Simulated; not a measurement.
Level of theory: DFT PBE, scalar-relativistic, plane waves, PAW. All cells share a 420 eV cutoff and Γ-centred k meshes spaced about 0.3 Å⁻¹ or finer (0.25 for metals, 2π included). No spin polarisation.

All energies are static (0 K, no zero-point motion).

Compare these two cells of PC, each relaxed at this level.

1.

```cif
data_structure
_symmetry_space_group_name_H-M 'P6_3/mmc'
_symmetry_Int_Tables_number 194
_cell_length_a 2.8957
_cell_length_b 2.8957
_cell_length_c 16.0827
_cell_angle_alpha 90.000
_cell_angle_beta 90.000
_cell_angle_gamma 120.000
_cell_volume 116.79
loop_
_atom_site_label
_atom_site_type_symbol
_atom_site_symmetry_multiplicity
_atom_site_Wyckoff_symbol
_atom_site_fract_x
_atom_site_fract_y
_atom_site_fract_z
_atom_site_occupancy
P1 P 4 f 0.33333 0.66667 0.85252 1
C1 C 4 f 0.66667 0.33333 0.79828 1
```

2.

```cif
data_structure
_symmetry_space_group_name_H-M 'R3m:H'
_symmetry_Int_Tables_number 160
_cell_length_a 2.8958
_cell_length_b 2.8958
_cell_length_c 24.2154
_cell_angle_alpha 90.000
_cell_angle_beta 90.000
_cell_angle_gamma 120.000
_cell_volume 175.85
loop_
_atom_site_label
_atom_site_type_symbol
_atom_site_symmetry_multiplicity
_atom_site_Wyckoff_symbol
_atom_site_fract_x
_atom_site_fract_y
_atom_site_fract_z
_atom_site_occupancy
P1 P 3 a 0.33333 0.66667 0.26526 1
P2 P 3 a 0.66667 0.33333 0.06811 1
C1 C 3 a 0.66667 0.33333 0.30129 1
C2 C 3 a 0.00000 0.00000 0.03208 1
```

Question: Which is lower in energy, and by how much?

Answer: They are level within the accuracy (under 1 meV/atom apart). Cell 1 has space group P6_3/mmc (No. 194), 14.6 Å³/atom and a gap of 1.75 eV on its mesh; cell 2 has space group R3m (No. 160), 14.7 Å³/atom and a gap of 1.80 eV. Counting C atoms around P (those within 1.25 times the shortest such distance or 1.15 times the sum of covalent radii, 1.27 where that leaves under three), cell 1 and cell 2 both have P 3. Cell 1 and cell 2 both hold C–C pairs. Even the lower one lies +0.37 eV/atom against the reference forms of the elements (uncorrected), so neither is stable at this level. Both come from trial cells of a structure search, whose lowest cell (P-3m1, 15.0 Å³/atom) lies 17 meV/atom below the lower of the two.

Weakly bound directions are ill-defined at this level, which has no dispersion term (P6_3/mmc, R3m), and this can change margins and order among such cells. Kohn–Sham gaps at this level usually fall short of measured ones. With atoms moved at random, cell 1 and cell 2 came back. Some types were kept out of the candidates beforehand, so the set may lack a known form.

Time and hardware: 3 of the runs behind this (PBE cell relaxation; inputs of 4 to 8 atoms) took 4.5 s to 1.7 min of wall time each, on one thread of Intel Xeon 6975P-C (Granite Rapids). Launch command: `dft run input.yaml --threads 1 --pin off --max-ram 2560MiB --backend cpu --events-out ev --progress --plain --runs-dir out`. The hosts were shared with other jobs. The program was a development build.
